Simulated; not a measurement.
All numbers below come from DFT PBE, scalar-relativistic, plane waves, PAW. All cells share a 420 eV cutoff and Γ-centred k meshes spaced about 0.3 Å⁻¹ or finer (0.25 for metals, 2π included). These runs have no spin polarisation.

A search over trial structures of ZnPd4F3 gave this relaxed cell.

```
CELL_PARAMETERS angstrom
3.21145 -6.28359 0.00000
3.21145 6.28359 0.00000
0.00000 0.00000 2.97022
ATOMIC_POSITIONS crystal
Zn 0.00000 0.00000 0.50000
Pd 0.33785 0.09841 0.00000
Pd 0.90159 0.66215 0.00000
Pd 0.09841 0.33785 0.00000
Pd 0.66215 0.90159 0.00000
F 0.26830 0.73170 0.00000
F 0.73170 0.26830 0.00000
F 0.50000 0.50000 0.00000
```

Wave vectors count in units of this cell's reciprocal vectors.

Question: Is this structure dynamically stable?

Answer: No. The phonons on a 1×1×4 q mesh of the computed 8-atom cell go imaginary, to 122i cm⁻¹ at q = (0.00, 0.00, 0.25). (Phonon run: 6×6×12 k mesh, Gaussian smearing of 0.10 eV.) A kick in a repeat of the cell lowered it by 89 meV/atom on a coarse mesh, into Pm, which no converged run confirmed. Zn has 8 Pd at 2.54 Å and 2 Zn at 2.97 Å; around Pd lie 3 F at 2.29–2.35 Å and 2 Zn at 2.54 Å; F on a site of symmetry m2m has 4 Pd at 2.29–2.33 Å; F on a site of symmetry mmm is surrounded by 4 Pd at 2.35 Å. The phonon run warned that its eigensolver hadn't fully converged.

An odd number of electrons in the primitive cell allows no gap without spin; a larger cell or a magnetic state could open one. The cell is a metal run without spin; a magnetic state may lie lower. Phonons of metals hang on the k mesh and the smearing.

Wall-clock times, where recorded: PBE cell relaxation (8 atoms), 3.5 min on one thread; PBE phonon run, 22 min on 3 threads. They ran on Intel Xeon 6975P-C (Granite Rapids). Launch command of the longer: `dft run input.yaml --threads 3 --pin off --max-ram 7680MiB --backend cpu --events-out ev --progress --plain --runs-dir out`. This isn't a like-for-like benchmark. The hosts were shared, so the times are rough. The program was a development build.
